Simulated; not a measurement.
Computed with an electronic-structure code, DFT PBE, scalar-relativistic, plane waves, PAW. All cells share a 420 eV cutoff and Γ-centred k meshes spaced about 0.3 Å⁻¹ or finer (0.25 for metals, 2π included). No spin polarisation.

All energies are static (0 K, no zero-point motion).

Compare these two cells of ZrSb4S3, each relaxed at this level.

A.

```
CELL_PARAMETERS angstrom
2.98843 -8.04739 0.00000
2.98843 8.04739 0.00000
-2.55338 0.00000 4.37968
ATOMIC_POSITIONS crystal
Zr 0.00000 0.00000 0.00000
Sb 0.40118 0.59883 0.00000
Sb 0.59883 0.40118 0.00000
Sb 0.00000 0.50000 0.50000
Sb 0.50000 0.00000 0.50000
S 0.15579 0.84421 0.00000
S 0.84421 0.15579 0.00000
S 0.00000 0.00000 0.50000
```

B.

```
CELL_PARAMETERS angstrom
4.17912 0.00000 0.00000
0.00000 3.90942 0.00000
-1.66180 0.00000 13.06025
ATOMIC_POSITIONS crystal
Zr 0.77142 0.00000 0.39526
Sb 0.25060 0.50000 0.34268
Sb 0.66269 0.50000 0.87748
Sb 0.33401 0.00000 0.55767
Sb 0.54734 0.00000 0.16162
S 0.85956 0.50000 0.08785
S 0.28535 0.50000 0.68185
S 0.28903 0.00000 0.89559
```

Task: Which is lower in energy, and by how much?

Result: A is lower, by 34 meV/atom. A has space group C2/m (No. 12), 26.3 Å³/atom and no gap on its mesh; B has space group Pm (No. 6), 26.7 Å³/atom and no gap. Counting S or Sb atoms around Zr (for each partner element, those within 1.25 times its shortest distance or 1.15 times the sum of covalent radii, where it is the nearest in units of that sum or under 1.3; a plus sign parts groups by distance over the sum of covalent radii), A has Zr 4+4 and B has Zr 7. A holds Sb–Sb chains (shortest 2.99 Å); in B the shortest Sb–Sb distance is 3.42 Å, near bonding range too. Both come from trial cells of a structure search, whose lowest cell (R-3m, 27.4 Å³/atom) lies 228 meV/atom below the lower of the two.

These runs have no spin–orbit coupling, which can matter for Sb. The zero gap of Pm may come from the functional, which often closes small gaps, or the cell may be a true semimetal. Trial moments fell under 0.15 μB along the way in C2/m and Pm; another start might hold them. Cells relaxed within their symmetry can be saddle points. Some types were kept out of the candidates beforehand, so the set may lack a known form.

Wall-clock times with 8 atoms in the input, where recorded: PBE single point (2 runs), 63 to 69 s each; PBE cell relaxation (3 runs), 5.2 to 15 min each. They ran on one thread of Arm Neoverse V1. Launch command: `dft run input.yaml --threads 1 --pin off --max-ram 2560MiB --backend cpu --events-out ev --progress --plain --runs-dir out`. The times give a sense of scale, and aren't a controlled comparison. The hosts were shared with other jobs. The program was a development build.
